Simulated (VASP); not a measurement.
Runs of VASP 6.6.1 on NaH2. All rows change the cell; the cell of one of them follows. It takes space group P-6m2 (No. 187, hexagonal). The conventional cell has a = 4.288 Å, b = 4.288 Å, c = 6.950 Å, α = 90.00°, β = 90.00°, γ = 120.00°. Na (site symmetry 3m) is surrounded by 1 H at 1.95 Å. H (site symmetry 3m) has 1 H at 0.74 Å as nearest neighbours. H (site symmetry -6m2) has 2 Na at 1.95 Å as nearest neighbours. Around H (site symmetry -6m2) lie 6 Na at 2.91 Å and 2 H at 3.11 Å. The cell was built by a generator and needn't be a form met in nature.

```csv
task,cell,k mesh,cutoff (eV),smearing,gap on the mesh (eV),pressure (GPa),largest force (eV/Å)
relaxation of cell and atoms,"relaxed from: species swapped into the MgIn2 type (P-6m2, No. 187)",9 × 9 × 4,600,gaussian 0.02 eV,1.49,0.0,0.01
single point,"species swapped into the MgIn2 type (P-6m2, No. 187)",6 × 6 × 4,520,gaussian 0.1 eV,1.47,-0.1,0.01
single point,"species swapped into the MgIn2 type (P-6m2, No. 187)",9 × 9 × 4,520,gaussian 0.02 eV,(a),0.0,0.01
relaxation of cell and atoms,"relaxed from: species swapped into the MgIn2 type (P-6m2, No. 187)",6 × 6 × 4,600,gaussian 0.1 eV,1.47,0.0,0.01
```

Alike in all rows: level PBE; potentials or basis VASP PAW PBE potentials, release 64 (Na_pv, H); no spin polarisation.

Task: Fill in the values left out.

Result: (a) 1.50.

Caveats: an odd mesh through Γ misses points on the zone boundary, where band edges often lie (some runs); the relaxation stopped at its first step, so nothing moved (some runs).

Wall-clock times with 6 atoms in the input: PBE single point (2 runs), 14 to 25 s each; PBE cell relaxation (2 runs), 14 to 54 s each. They ran on one MPI rank of Intel Xeon 6975P-C (Granite Rapids). Launch command: `mpirun -np 1 vasp_std > vasp.out`. This isn't a like-for-like benchmark. The hosts were shared with other jobs, which can slow a run.
